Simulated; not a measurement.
All numbers below come from DFT PBE, scalar-relativistic, plane waves, PAW. All cells share a 420 eV cutoff and Γ-centred k meshes spaced at most about 0.3 Å⁻¹ (about 0.25 or finer for metals, 2π included). No spin polarisation.

Temperature and zero-point effects are left out.

Two forms of GaP2 were relaxed alike.

A. Space group R-3m (No. 166), trigonal, a = 3.837 Å, c = 30.023 Å. Around Ga lie 3 P at 2.31 Å and 1 P at 2.49 Å; P on its first site is surrounded by 3 P at 2.38 Å and 1 Ga at 2.49 Å; around P on its second site lie 3 Ga at 2.31 Å.

B. Space group I4_122 (No. 98), tetragonal, a = 7.378 Å, c = 4.619 Å. Around Ga lie 4 P at 2.58 Å; P is surrounded by 2 P at 2.24 Å and 2 Ga at 2.58 Å.

Task: Which would you expect to be lower, and how large is the difference?

Result: B is lower, by 56 meV/atom. A has space group R-3m (No. 166), 21.3 Å³/atom and no gap on its mesh; B has space group I4_122 (No. 98), 21.0 Å³/atom and no gap. A holds P–P nets (shortest 2.38 Å); B holds P–P chains (shortest 2.24 Å). Both come from invented guesses. The lowest form computed isn't among them: it has the marcasite type, space group Pnnm (No. 58), 18.4 Å³/atom and lies 17 meV/atom below the best shown.

No dispersion correction is applied, so the spacing and binding between layers, chains or molecules are poorly described (R-3m), and this can change margins and order among such cells. Cells relaxed within their symmetry can be saddle points. Some structure types and database cells were kept out of the candidates from the start, so a known form may be missing.
